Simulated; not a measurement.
Start of a relaxation of SnGe3Te4:

```cif
data_structure
_symmetry_space_group_name_H-M 'P4/mmm'
_symmetry_Int_Tables_number 123
_cell_length_a 4.2956
_cell_length_b 4.2956
_cell_length_c 12.1499
_cell_angle_alpha 90.000
_cell_angle_beta 90.000
_cell_angle_gamma 90.000
_cell_volume 224.19
loop_
_atom_site_label
_atom_site_type_symbol
_atom_site_symmetry_multiplicity
_atom_site_Wyckoff_symbol
_atom_site_fract_x
_atom_site_fract_y
_atom_site_fract_z
_atom_site_occupancy
Sn1 Sn 1 a 0.00000 0.00000 0.00000 1
Ge1 Ge 2 h 0.50000 0.50000 0.25000 1
Ge2 Ge 1 b 0.00000 0.00000 0.50000 1
Te1 Te 2 g 0.00000 0.00000 0.25000 1
Te2 Te 1 d 0.50000 0.50000 0.50000 1
Te3 Te 1 c 0.50000 0.50000 0.00000 1
```

Theory: DFT PBE, scalar-relativistic, plane waves, PAW. Cutoff 420 eV, Gaussian smearing, Γ-centred meshes. Cell and atoms relax first on a coarse mesh and then on a finer one. In between, the cell is made exact in the group found at 0.06 Å. In metals the finer mesh still leaves noise of several meV/atom or more. The steps can't lower the symmetry of their start. No spin polarisation.

A guess keeps its type if space group and coordination stay and the shape of the cell changes little (axis ratios within about 15 %, angles within 6°); the volume may change.

Problem. Will the relaxed cell still be of the starting type?

Solution. It keeps its type. The symmetry stays P4/mmm (No. 123). The volume per atom grows by 2.3 %, from 28.0 to 28.7 Å³. The shortest distance goes from 3.04 Å (Ge–Te and Sn–Te) to 2.97 Å (Ge–Te). The ratio c/a of the conventional cell changes by a factor of 1.00. Counting neighbours within 15 % of an atom's shortest distance, the start has Ge 6, Sn 6, Te 6 and the end Ge 6, Sn 6, Te 6.

The last run used a 10×10×4 mesh (in the run's order of axes) for its 8-atom cell and Gaussian smearing of 0.10 eV. Spin–orbit coupling, which can matter for Te, is left out. Symmetry constrained the relaxation, so the result can be a saddle point. Another cell of SnGe3Te4 relaxed alike, in R3m, lies 17 meV/atom lower, so this cell isn't the stable form at this level.

Wall-clock times with 8 atoms in the input, where recorded: PBE single point, 5.2 s; PBE cell relaxation (3 runs), 22 s to 1.9 min each. They ran on one thread of Intel Xeon 6975P-C (Granite Rapids). Launch command: `dft run input.yaml --threads 1 --pin off --max-ram 2560MiB --backend cpu --events-out ev --progress --plain --runs-dir out`. This isn't a like-for-like benchmark. The hosts were shared, so the times are rough. The program was a development build.
